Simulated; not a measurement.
Put Zn2S in P4/nmm (No. 129): Zn on 2c and 2c; S on 2c. Recipe of this trial structure of Zn2S: species swapped into a database cell of Ta2Se, with Zn on the Ta sites and S on the Se sites.

Computed with DFT PBE, scalar-relativistic, plane waves, PAW. Cutoff 420 eV, Γ-centred mesh, Gaussian smearing, no spin polarisation.

The zero of energy is the elements' standard structures at the same level; no fitted shifts are applied.

**Question.** Predict the relaxed structure.

**Answer.**

Space group P4/nmm:1 (No. 129). a = 3.512 Å, b = 3.512 Å, c = 8.484 Å, α = 90.00°, β = 90.00°, γ = 90.00°
```tsv
atom	site	symmetry	x	y	z
Zn	2c	4mm	0.5000	0.0000	0.6548
Zn	2c	4mm	0.0000	0.5000	0.9571
S	2c	4mm	0.0000	0.5000	0.6666
```

Zn on its first site is surrounded by 4 S at 2.49 Å and 1 S at 2.73 Å; Zn on its second site is surrounded by 1 S at 2.46 Å and 4 Zn at 2.59 Å; S is surrounded by 5 Zn at 2.46–2.49 Å and 1 Zn at 2.73 Å. Another local minimum with the same sites may exist.

**Question.** And its energy and gap?

**Answer.** The energy over the elements is −0.26 eV/atom. The gap on the 10×10×4 mesh of the 6-atom cell is 0 eV (a metal).

The last run used Gaussian smearing of 0.10 eV. The reference form of S is held partly by dispersion forces, which this level lacks. Symmetry constrained the relaxation, so the result can be a saddle point. Another cell of the same search, in C2, lies 156 meV/atom lower, so this cell isn't the stable form at this level.

Run times: 3 of the runs behind this (PBE cell relaxation; inputs of 6 to 9 atoms) needed 63 s to 2.6 min of wall time each, on 1 to 4 threads of Arm Neoverse V2. Launch command of the longest: `dft run input.yaml --threads 4 --pin off --max-ram 10240MiB --backend cpu --events-out ev --progress --plain --runs-dir out`. The hosts were shared, so the times are rough. The program was a development build.
